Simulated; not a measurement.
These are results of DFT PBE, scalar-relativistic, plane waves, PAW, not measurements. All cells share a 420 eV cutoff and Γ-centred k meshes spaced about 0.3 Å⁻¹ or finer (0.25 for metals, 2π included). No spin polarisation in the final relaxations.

Each of these unrelaxed guesses is relaxed in cell and atoms within its symmetry. A guess keeps its type if space group and coordination stay and the shape of the cell changes little (axis ratios within about 15 %, angles within 6°); the volume may change.

1. MgSnO2

```
CELL_PARAMETERS angstrom
5.77531 -1.71030 0.00000
5.77531 1.71030 0.00000
-1.58405 0.00000 4.26526
ATOMIC_POSITIONS crystal
Mg 0.98700 0.98700 0.96934
Sn 0.15734 0.15734 0.21377
O 0.98812 0.98812 0.58803
O 0.41428 0.41428 0.01105
```

2. B3Ru5

```
CELL_PARAMETERS angstrom
2.80000 0.00000 0.00000
-1.40000 2.42487 0.00000
0.00000 0.00000 12.60000
ATOMIC_POSITIONS crystal
B 0.33333 0.66667 0.71900
B 0.33333 0.66667 0.50000
B 0.33333 0.66667 0.28100
Ru 0.00000 0.00000 0.82800
Ru 0.00000 0.00000 0.39100
Ru 0.00000 0.00000 0.60900
Ru 0.00000 0.00000 0.17200
Ru 0.33333 0.66667 0.00000
```

3. Al6N

```
CELL_PARAMETERS angstrom
2.87581 -3.82802 0.00000
2.87581 3.82802 0.00000
-2.39226 0.00000 5.02769
ATOMIC_POSITIONS crystal
Al 0.82660 0.82660 0.27163
Al 0.33115 0.04648 0.26410
Al 0.04648 0.33115 0.26410
Al 0.62944 0.91049 0.91383
Al 0.91049 0.62944 0.91383
Al 0.94531 0.94531 0.86422
N 0.48824 0.48824 0.25278
```

4. W2Cl3

```
CELL_PARAMETERS angstrom
4.13324 0.00000 0.00000
-2.06662 3.57949 0.00000
0.00000 0.00000 19.49089
ATOMIC_POSITIONS crystal
W 0.66667 0.33333 0.61995
W 0.66667 0.33333 0.88005
W 0.33333 0.66667 0.38005
W 0.33333 0.66667 0.11995
Cl 0.33333 0.66667 0.91155
Cl 0.66667 0.33333 0.41155
Cl 0.66667 0.33333 0.75000
Cl 0.33333 0.66667 0.58845
Cl 0.66667 0.33333 0.08845
Cl 0.33333 0.66667 0.25000
```

**Question.** Which keep their type?

**Answer.** Guess 2 keeps its type.

```
guess  kept  start group  end group  V start (Å³/atom)  V end  b/a and c/a, end over start  nearest neighbours start  nearest neighbours end
    1    no           Cm         Cm               21.1   15.4                   0.94, 0.77         Mg 4, O 1/2, Sn 1         Mg 4, O 3, Sn 3
    2   yes        P-6m2      P-6m2               10.7   11.1                   1.00, 1.01            B 6, Ru 3/6/12          B 6, Ru 3/6/12
    3    no           Cm         Cm               15.8   15.5                   1.31, 1.04           Al 1/2/3/5, N 3            Al 1/12, N 4
    4    no     P6_3/mmc   P6_3/mmc               28.8   19.9                   1.00, 1.70               Cl 2/3, W 4             Cl 2/3, W 4
```

Neighbours count within 15 % of an atom's shortest distance; end groups are read at 0.02 Å (0.05 Å in metals).

No dispersion correction is applied, so the spacing and binding between layers, chains or molecules are poorly described (W2Cl3 P6_3/mmc). These runs have no spin–orbit coupling, which can matter for W. With atoms moved at random, B3Ru5 P-6m2 came back. Without a clear test, and held by symmetry: MgSnO2 Cm, Al6N Cm and W2Cl3 P6_3/mmc.

In counts of neighbours, a slash parts the counts of unlike sites.

Cost: 8 of the runs behind this (PBE cell relaxation; inputs of 4 to 10 atoms) needed 41 s to 9 min of wall time each (median 1.7 min), on one thread of Intel Xeon at 2.7 GHz. Launch command: `dft run input.yaml --threads 1 --pin off --max-ram 2560MiB --backend cpu --events-out ev --progress --plain --runs-dir out`. The hosts were shared with other jobs. The program was a development build.
